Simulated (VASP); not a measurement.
A run of VASP 6.6.1 is set up as follows.

The input INCAR:

```
SYSTEM = AlP
  PREC = Accurate
  ENCUT = 700
  EDIFF = 1E-6
  ISMEAR = 0
  SIGMA = 0.02
  LREAL = .False.
  LASPH = .True.
  NELM = 120
  ALGO = Fast
  ISIF = 3
  LWAVE = .False.
  LCHARG = .False.
  GGA = PS
  IBRION = 2
  NSW = 60
  EDIFFG = -0.005
```

KPOINTS

```
Automatic mesh
0
Gamma
  8 8 4
  0 0 0
```

The input POSCAR:

```
AlP
1.0
    3.8500000000      0.0000000000      0.0000000000
   -1.9250000000      3.3341978000      0.0000000000
    0.0000000000      0.0000000000      6.3300000000
Al P
2 2
Direct
    0.3333333300      0.6666666700      0.0000000000
    0.6666666700      0.3333333300      0.5000000000
    0.3333333300      0.6666666700      0.3770000000
    0.6666666700      0.3333333300      0.8770000000
```

Potentials or basis: VASP PAW PBE potentials, release 64 (Al, P).

Run with:

```bash
$ cat potpaw_PBE.64/Al/POTCAR potpaw_PBE.64/P/POTCAR > POTCAR
$ mpirun -np 1 vasp_std > vasp.out
```

Question: Estimate the band gap on the k mesh.

Answer: 1.82 eV, indirect (least direct gap 2.33 eV).

Question: What does it give for the space group after relaxing (to 0.05 Å)?

Answer: P6_3mc (No. 186).

Question: What does it give for the relaxed volume?

Answer: 20.47 Å³/atom.

Forces in eV/Å, atoms in the order of the input:
```
Al   0.000  0.000 -0.002
Al   0.000  0.000 -0.002
P    0.000  0.000  0.002
P    0.000  0.000  0.002
```

Caveat: the PAW data sets were made with another functional, which shifts forces and pressure a little. A k mesh can miss the band edges.

The PBEsol cell relaxation behind this (4 atoms in its input) took 74 s of wall time on one MPI rank of Intel Xeon 6975P-C (Granite Rapids). The host was shared with other jobs.
